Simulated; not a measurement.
The calculation used DFT PBE, scalar-relativistic, plane waves, PAW. All cells share a 420 eV cutoff and Γ-centred k meshes spaced at most about 0.3 Å⁻¹ (2π included). No spin polarisation.

These are static total energies at zero pressure.

Compare these two cells of In2Te2O, each relaxed at this level.

A.

```
In Te O
1.0
     2.10962    1.21799    9.77944
    -2.10962    1.21799    9.77944
     0.00000   -2.43597    9.77944
In Te O
2 2 1
Direct
  0.16828 0.16828 0.16828
  0.60957 0.60957 0.60957
  0.78616 0.78616 0.78616
  0.99328 0.99328 0.99328
  0.23772 0.23772 0.23772
```

B.

```
In Te O
1.0
    -2.23912    6.19751    3.04057
     2.23912   -6.19751    3.04057
     2.23912    6.19751   -3.04057
In Te O
2 2 1
Cartesian
  0.0000 7.9798 0.2372
  0.0000 4.4152 0.2372
  0.0000 1.8551 1.4469
  2.2391 4.3424 -1.5937
  0.0000 6.1975 1.1927
```

Task: Which is lower in energy, and by how much?

Result: B is lower, by 85 meV/atom. A has space group R3m (No. 160), 30.2 Å³/atom and a gap of 0.31 eV on its mesh; B has space group Imm2 (No. 44), 33.8 Å³/atom and a gap of 1.14 eV. Counting O or Te atoms around In (for each partner element, those within 1.25 times its shortest distance or 1.15 times the sum of covalent radii, where it is the nearest in units of that sum or under 1.3; a plus sign parts groups by distance over the sum of covalent radii; a slash parts the counts of unlike sites), A has In 4/3+3 and B has In 4. Both come from invented guesses. The lowest form computed isn't among them: it has space group P-3m1 (No. 164), 35.8 Å³/atom and lies 13 meV/atom below the best shown.

Weakly bound directions are ill-defined at this level, which has no dispersion term (R3m), and this can change margins and order among such cells. Spin–orbit coupling, which can matter for Te, is left out. Kohn–Sham gaps at this level usually fall short of measured ones. The missing spin–orbit coupling can work the other way here. Cells relaxed within their symmetry can be saddle points. Some candidate types were left out of the draw beforehand, so a known form may be missing.
